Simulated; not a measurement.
**TaW: rattling a relaxed structure**

It was reached by relaxing an invented guess, and it needn't be the stable form of this composition.

Computed with DFT PBE, scalar-relativistic, plane waves, PAW. Cutoff 420 eV; k points 12×12×6 on the computed 4-atom cell (Γ-centred); Gaussian smearing, width 0.10 eV; no spin polarisation.

The cell below (4 atoms, space group P4/nmm (No. 129)) is relaxed within its symmetry.

```
CELL_PARAMETERS angstrom
3.22327 0.00000 0.00000
0.00000 3.22327 0.00000
0.00000 0.00000 6.57508
ATOMIC_POSITIONS crystal
Ta 0.50000 0.00000 0.86867
Ta 0.00000 0.50000 0.13133
W 0.50000 0.00000 0.38194
W 0.00000 0.50000 0.61806
```

For the test a repeat of it with 8 atoms (edges 3.22, 6.45, 6.58 Å) was strained at random (σ = 1.5 % a component), the atoms were moved at random (σ = 0.15 Å), and all was relaxed again on a coarse 6×4×4 mesh (in the run’s order of axes) with 0.20 eV smearing, with no symmetry imposed.

Spin–orbit coupling, which can matter for Ta and W, is left out.

Q: Is the structure stable against such a distortion?

A: It returns, within 1 meV/atom of the unmoved cell on that mesh and with the same symmetry when read at 0.1 Å. No instability shows in this cell; modes of other wave vectors, which need another repeat, aren't tested.

Wall-clock times, where recorded: PBE single point (8 atoms), 8.9 s; PBE cell relaxation (2 runs, 4 to 8 atoms), 34 s to 2.4 min each. They ran on one thread of Intel Xeon 6975P-C (Granite Rapids). This isn't a like-for-like benchmark. The hosts were shared, and the program was a development build.
